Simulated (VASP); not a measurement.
Here is a VASP 6.6.1 calculation.

Contents of INCAR:

```
SYSTEM = Si8H
ALGO = Normal ; DIPOL = 0.5 0.5 0.500
EDIFF = 1E-6 ; EDIFFG = -0.02
ENCUT = 520 ; GGA = PE
IBRION = 2 ; IDIPOL = 3
ISIF = 2 ; ISMEAR = 0
KPAR = 2 ; LASPH = .True.
LCHARG = .False. ; LDIPOL = .True.
LREAL = .False. ; LWAVE = .False.
NELM = 120 ; NSW = 90
PREC = Accurate ; SIGMA = 0.05
```

File KPOINTS:

```
k-points
0
Gamma
  10 10 1
  0 0 0
```

POSCAR

```
Si8H
1.0
    3.8668983000      0.0000000000      0.0000000000
   -1.9334491000      3.3488322000      0.0000000000
    0.0000000000      0.0000000000     29.8297357100
Si H
8 1
Direct
    0.0000000000      0.0000000000      0.3531465000
    0.6666670000      0.3333330000      0.3796077200
    0.6666670000      0.3333330000      0.4589913500
    0.3333330000      0.6666670000      0.4854525600
    0.3333330000      0.6666670000      0.5648362000
    0.0000000000      0.0000000000      0.5912974100
    0.0000000000      0.0000000000      0.6706776800
    0.6666670000      0.3333330000      0.6971388900
    0.0000000000      0.0000000000      0.3028611100
```

Potentials or basis: VASP PAW PBE potentials, release 64 (Si, H).

Run with:

```console
$ cat potpaw_PBE.64/Si/POTCAR potpaw_PBE.64/H/POTCAR > POTCAR
$ mpirun -np 2 vasp_std > vasp.out
```

Question: Estimate the energy gained by relaxing.

Answer: 7.0 meV/atom.

Question: Estimate the band gap on the k mesh.

Answer: None (metal or under the smearing width).

Forces in eV/Å, atoms in the order of the input:
```
Si   0.000  0.000  0.000
Si   0.000  0.000  0.003
Si   0.000  0.000  0.002
Si   0.000  0.000 -0.004
Si   0.000  0.000  0.003
Si   0.000  0.000 -0.001
Si   0.000  0.000 -0.002
Si   0.000  0.000  0.001
H    0.000  0.000 -0.002
```

Run time: the PBE relaxation behind this (9 atoms in its input) took 6.1 min on 2 MPI ranks of AMD EPYC 9R45 (Zen 5). The host was shared, so the time is rough.
